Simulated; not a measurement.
Computed with DFT PBE, scalar-relativistic, plane waves, PAW. All cells share a 420 eV cutoff and Γ-centred k meshes spaced at most about 0.3 Å⁻¹ (about 0.25 or finer for metals, 2π included). No spin polarisation.

These are static total energies at zero pressure.

Two relaxed structures of W4N:

A. Space group I4/mmm (No. 139), tetragonal, a = 4.193 Å, c = 7.931 Å. Around W on a site of symmetry mmm lie 2 N at 2.10 Å and 12 W at 2.82–2.96 Å; around W on a site of symmetry 4mm lie 1 N at 2.09 Å and 12 W at 2.82–2.97 Å; N is surrounded by 6 W at 2.09–2.10 Å.

B. Space group P-4m2 (No. 115), tetragonal, a = 4.122 Å, c = 4.196 Å. W on a site of symmetry -4m2 is surrounded by 8 W at 2.80–2.91 Å and 4 W at 3.09 Å; around W on a site of symmetry 2mm lie 2 N at 2.07 Å and 12 W at 2.80–3.09 Å; W on a second site of symmetry -4m2 has 2 N at 2.10 Å, 8 W at 2.80–2.91 Å and 4 W at 3.09 Å; N has 6 W at 2.07–2.10 Å.

Question: Which is lower in energy, and by how much?

Answer: A is lower, by 83 meV/atom. A has space group I4/mmm (No. 139), 13.9 Å³/atom and no gap on its mesh; B has space group P-4m2 (No. 115), 14.3 Å³/atom and no gap. Even the lower one lies +0.04 eV/atom against the reference forms of the elements (uncorrected), a margin that errors in the energy of the gaseous reference can exceed. Origin: A, invented, then shaken at random and relaxed again; B, invented. Shaken at random and relaxed again, B came back. The lowest form computed isn't among them: it has space group C2/m (No. 12), 13.9 Å³/atom and lies 26 meV/atom below the best shown.

Spin–orbit coupling, which can matter for W, is left out. A magnetic state wasn't ruled out in cells without spin, among them I4/mmm, P-4m2. Cells without such a test can be saddle points. Some types were kept out of the candidates beforehand, so the set may lack a known form.
